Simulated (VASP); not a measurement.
# Settings for Hf: band structure

Hf, Im-3m (no. 229), 1 atom in the cell. LDA; PAW potentials Hf_pv (LDA set). VASP 6.6.1.

Wanted: band energies at the path's corners within 0.1 eV.

What the run is for: bands; Route: KPOINTS_OPT.

Caution: the series after EDIFF ran at its loose choice, so their scatter is partly unfinished convergence.

Band energies at the path's corners: the two highest filled and two next bands alone, counted from the Fermi level of the mesh, whose own shifts they hold.

POSCAR:
```
Hf
1.0
   -1.8050000000      1.8050000000      1.8050000000
    1.8050000000     -1.8050000000      1.8050000000
    1.8050000000      1.8050000000     -1.8050000000
Hf
1
Direct
    0.0000000000      0.0000000000      0.0000000000
```

The series start from Plane-wave cutoff (eV): 250; Smearing width (eV): 0.1; k-point mesh: 12 × 12 × 12; Electronic threshold (eV): 1e-6; Precision mode (PREC): Accurate; Bands in all (NBANDS): 19; Highest l that the mixer handles (LMAXMIX): 4. Each series keeps the choices made before it, and each single choice may use up half of a tolerance.

## Plane-wave cutoff (eV)

| Plane-wave cutoff (eV) | Band energies at the path's corners, largest deviation (eV) |
|---|---|
| 180 | 0.05 |
| 220 | 0.02 |
| 250 | 0.00 |
| 290 | 0.00 |
| 350 | 0.00 |
| 440 | 0.00 |
| 500 (reference) | 0.00 |

Chosen: 220, the loosest value from which every tighter one stays within half of the tolerance.

## Smearing width (eV)

| Smearing width (eV) | Band energies at the path's corners, largest deviation (eV) |
|---|---|
| 0.4 | 0.05 |
| 0.3 | 0.05 |
| 0.2 | 0.04 |
| 0.15 | 0.03 |
| 0.1 | 0.02 |
| 0.05 (reference) | 0.00 |

Chosen: 0.4.

These runs use the 12 × 12 × 12 mesh, and narrower widths need denser meshes.

## k-point mesh

| k-point mesh | Band energies at the path's corners, largest deviation (eV) |
|---|---|
| 5 × 5 × 5 | 0.03 |
| 6 × 6 × 6 | 0.03 |
| 8 × 8 × 8 | 0.01 |
| 9 × 9 × 9 | 0.01 |
| 12 × 12 × 12 | 0.00 |
| 14 × 14 × 14 | 0.00 |
| 17 × 17 × 17 (reference) | 0.00 |

Chosen: 5 × 5 × 5.

## Electronic threshold (eV)

| Electronic threshold (eV) | Band energies at the path's corners, largest deviation (eV) | Time (s) |
|---|---|---|
| 0.001 | 0.00 | 5.2 |
| 0.0001 | 0.00 | 5.4 |
| 1e-5 | 0.00 | 5.8 |
| 1e-6 | 0.00 | 6.0 |
| 1e-7 (reference) | 0.00 | 6.9 |

Chosen: 0.001.

## Precision mode (PREC)

| Precision mode (PREC) | Band energies at the path's corners, largest deviation (eV) | Time (s) |
|---|---|---|
| SingleN | 0.00 | 4.2 |
| Normal | 0.00 | 4.5 |
| Accurate (reference) | 0.00 | 5.2 |

Chosen: SingleN.

## Bands in all (NBANDS)

| Bands in all (NBANDS) | Band energies at the path's corners, largest deviation (eV) | Time (s) |
|---|---|---|
| 10 | 0.00 | 3.4 |
| 11 | 0.00 | 3.4 |
| 12 | 0.00 | 3.6 |
| 14 | 0.00 | 3.9 |
| 19 | 0.00 | 4.2 |
| 29 (reference) | 0.00 | 5.9 |

Chosen: 10.

## Highest l that the mixer handles (LMAXMIX)

| Highest l that the mixer handles (LMAXMIX) | Band energies at the path's corners, largest deviation (eV) | Time (s) |
|---|---|---|
| 4 | 0.00 | 3.4 |
| 2 | 0.00 | 3.4 |
| 6 | 0.00 | 3.7 |

Chosen: 4; no other choice that stays within half of the tolerance saves 30 % of the time.

## All choices together

| Input | Band energies at the path's corners, largest deviation (eV) | Time (s) |
|---|---|---|
| the program's defaults (naive) | 0.07 | 3.3 |
| chosen settings | 0.03 | 3.4 |
| reference settings throughout | 0.00 | 101 |

The tolerance is met.

## The input

INCAR:
```
SYSTEM = Hf
GGA = CA
ISMEAR = 1
SIGMA = 0.4
LWAVE = .FALSE.
LCHARG = .FALSE.
NBANDS = 10
PREC = SingleN
LASPH = .TRUE.
LREAL = .FALSE.
ALGO = Normal
EDIFF = 0.001
NELM = 120
GGA_COMPAT = .FALSE.
ENCUT = 220
LMAXMIX = 4
```

KPOINTS:
```
Automatic mesh
0
Gamma
  5 5 5
  0 0 0
```

KPOINTS_OPT:
```
path GHNGPH,PN
12
line-mode
reciprocal
 0.0000000000  0.0000000000  0.0000000000  G
 0.5000000000 -0.5000000000  0.5000000000  H

 0.5000000000 -0.5000000000  0.5000000000  H
 0.0000000000  0.0000000000  0.5000000000  N

 0.0000000000  0.0000000000  0.5000000000  N
 0.0000000000  0.0000000000  0.0000000000  G

 0.0000000000  0.0000000000  0.0000000000  G
 0.2500000000  0.2500000000  0.2500000000  P

 0.2500000000  0.2500000000  0.2500000000  P
 0.5000000000 -0.5000000000  0.5000000000  H

 0.2500000000  0.2500000000  0.2500000000  P
 0.0000000000  0.0000000000  0.5000000000  N
```

Commands:
```
cat potpaw_LDA.64/Hf_pv/POTCAR > POTCAR
mpirun -np 1 vasp_std > vasp.out
```

The naive input happens to agree within the tolerance here, in 3.3 s.

Limits: Spin-orbit coupling is off, though it shifts bands of the heavy elements by a tenth of an eV or more.

The chosen input took VASP 6.6.1 3.4 s on 1 core (AMD EPYC 9R45 (Zen 5)), a shared host.

## An input that fails: damping step far too long

It ends without the result that was asked for.

Changes against the starting input:
```
- ALGO = Normal
- NELM = 120
+ ALGO = Damped
+ NELM = 84
+ TIME = 2.0
```
